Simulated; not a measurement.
Level of theory: DFT PBE, scalar-relativistic, plane waves, PAW. Settings: cutoff 420 eV, Γ-centred meshes spaced at most about 0.3 Å⁻¹, and about 0.25 Å⁻¹ or finer for metals (2π included), Gaussian smearing. No spin polarisation.

Each guess is relaxed in cell and atoms at zero pressure, on a coarse mesh first where it starts far from rest and then on a converged one. The steps can't lower the symmetry of the start, but it can rise. Energies are static (0 K, no zero-point motion).

Two unrelaxed guesses for Si2Sb2Se:

A.

```
CELL_PARAMETERS angstrom
-2.28784 2.28784 5.56236
2.28784 -2.28784 5.56236
2.28784 2.28784 -5.56236
ATOMIC_POSITIONS crystal
Si 0.37500 0.37500 0.00000
Si 0.62500 0.62500 0.00000
Sb 0.75000 0.25000 0.50000
Sb 0.25000 0.75000 0.50000
Se 0.00000 0.00000 0.00000
```

B.

```
CELL_PARAMETERS angstrom
4.02727 0.00000 0.00000
-2.01363 3.48772 0.00000
0.00000 0.00000 9.53035
ATOMIC_POSITIONS crystal
Si 0.33333 0.66667 0.00000
Si 0.66667 0.33333 0.00000
Sb 0.00000 0.00000 0.85707
Sb 0.00000 0.00000 0.14293
Se 0.00000 0.00000 0.50000
```

**Question.** Where do they end, and which end is lower?

**Answer.** A ends lower, by 213 meV/atom. A: I4/mmm at 23.3 Å³/atom → I4/mmm at 22.6 Å³/atom; B: P6/mmm at 26.8 Å³/atom → P6/mmm at 29.0 Å³/atom. The shortest distance is 2.36 Å (Si–Si) in the end of A and 2.56 Å (Si–Si) in the end of B. The end of A holds Si–Si pairs (shortest 2.36 Å); in the end of B the shortest Si–Si distance is 2.56 Å, near bonding range too. End of A. Conventional cell: a = 5.042 Å, c = 8.900 Å. Si is surrounded by 1 Si at 2.36 Å, 4 Sb at 2.73 Å, 1 Se at 3.27 Å and 4 Se at 3.76 Å; around Sb lie 4 Si at 2.73 Å and 4 Se at 3.36 Å; Se has 2 Si at 3.27 Å, 8 Sb at 3.36 Å and 8 Si at 3.76 Å. End of B. Conventional cell: a = 4.437 Å, c = 8.495 Å. Around Si lie 3 Si at 2.56 Å and 6 Sb at 3.04 Å; Sb is surrounded by 1 Se at 2.61 Å, 6 Si at 3.04 Å and 1 Sb at 3.27 Å; around Se lie 2 Sb at 2.61 Å.

Ends held by symmetry can be saddle points. Neither end is the lowest form computed: that has space group P-3m1 (No. 164) and lies 42 meV/atom below the better end. Even the lowest of the cells shown lies +0.26 eV/atom against the elements. Spin–orbit coupling, which can matter for Sb, is left out. Some structure types and database cells were kept out of the candidates from the start, so a known form may be missing.
